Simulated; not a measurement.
All numbers below come from DFT PBE, scalar-relativistic, plane waves, PAW. Cutoff 420 eV, Γ-centred meshes of about 0.25 Å⁻¹ or finer for metals and 0.3 Å⁻¹ for insulators (2π included), Gaussian smearing. No spin polarisation.

All energies are static (0 K, no zero-point motion).

Compare these two cells of Al3Si2I, each relaxed at this level.

A.

```yaml
crystal:
  lattice:
    - [-2.16311, 4.24790, 3.60542]
    - [2.16311, -4.24790, 3.60542]
    - [2.16311, 4.24790, -3.60542]
  atoms:
    - { symbol: Al, position: [0.40814, 0.14524, 0.26290] }
    - { symbol: Al, position: [0.88234, 0.14524, 0.73710] }
    - { symbol: Al, position: [0.34706, 0.84706, 0.50000] }
    - { symbol: Si, position: [0.61532, 0.47078, 0.14454] }
    - { symbol: Si, position: [0.32624, 0.47078, 0.85546] }
    - { symbol: I, position: [0.92331, 0.92331, 0.00000] }
```

B.

```yaml
crystal:
  lattice:
    - [8.64196, 0.00000, 0.00000]
    - [0.00000, 2.16829, 3.78822]
    - [0.00000, -2.16829, 3.78822]
  atoms:
    - { symbol: Al, position: [0.00000, 0.20995, 0.20995] }
    - { symbol: Al, position: [0.80927, 0.87457, 0.87457] }
    - { symbol: Al, position: [0.19073, 0.87457, 0.87457] }
    - { symbol: Si, position: [0.13896, 0.54037, 0.54037] }
    - { symbol: Si, position: [0.86104, 0.54037, 0.54037] }
    - { symbol: I, position: [0.50000, 0.78615, 0.78615] }
```

Question: Which is lower in energy, and by how much?

Answer: B is lower, by 100 meV/atom. A has space group Imm2 (No. 44), 22.1 Å³/atom and no gap on its mesh; B has space group Amm2 (No. 38), 23.7 Å³/atom and no gap. Counting I or Si atoms around Al (for each partner element, those within 1.25 times its shortest distance or 1.15 times the sum of covalent radii, where it is the nearest in units of that sum or under 1.3; the shortest distance is added where it is long for a bond; a slash parts the counts of unlike sites), A has Al 4 and B has Al 4/6 from 2.8 Å. A and B both hold Si–Si pairs. The lower one is the more open, so pressure narrows the difference. In A, Al on a site of symmetry m is surrounded by 3 Si at 2.55–2.62 Å, 1 I at 2.75 Å and 1 Al at 2.95 Å; around Si lie 1 Si at 2.46 Å and 5 Al at 2.55–2.64 Å; around I lie 2 Al at 2.75 Å; 1 more site not described. In B, around Al on a site of symmetry mm2 lie 6 Si at 2.78–2.79 Å and 6 Al at 3.00–3.03 Å; Si is surrounded by 1 Si at 2.40 Å, 3 Al at 2.55–2.57 Å and 3 Al at 2.78–2.79 Å; I has 2 Al at 2.76 Å; 1 more site not described. Both come from trial cells of a structure search.

These runs have no spin–orbit coupling, which can matter for I. With atoms moved at random, A ended within 5 meV/atom of its own energy, in a cell of lower symmetry. With atoms moved at random, B ended within 5 meV/atom of its own energy, in a cell of lower symmetry.

Wall time of the runs, where recorded: PBE cell relaxation (2 runs, 6 atoms), 2 to 3 min each on one thread; PBE phonon run, 4.4 min on 3 threads. They ran on Arm Neoverse V2. Launch command of the longest: `dft run input.yaml --threads 3 --pin off --max-ram 7680MiB --backend cpu --events-out ev --progress --plain --runs-dir out`. This isn't a like-for-like benchmark. The hosts were shared, so the times are rough. The program was a development build.
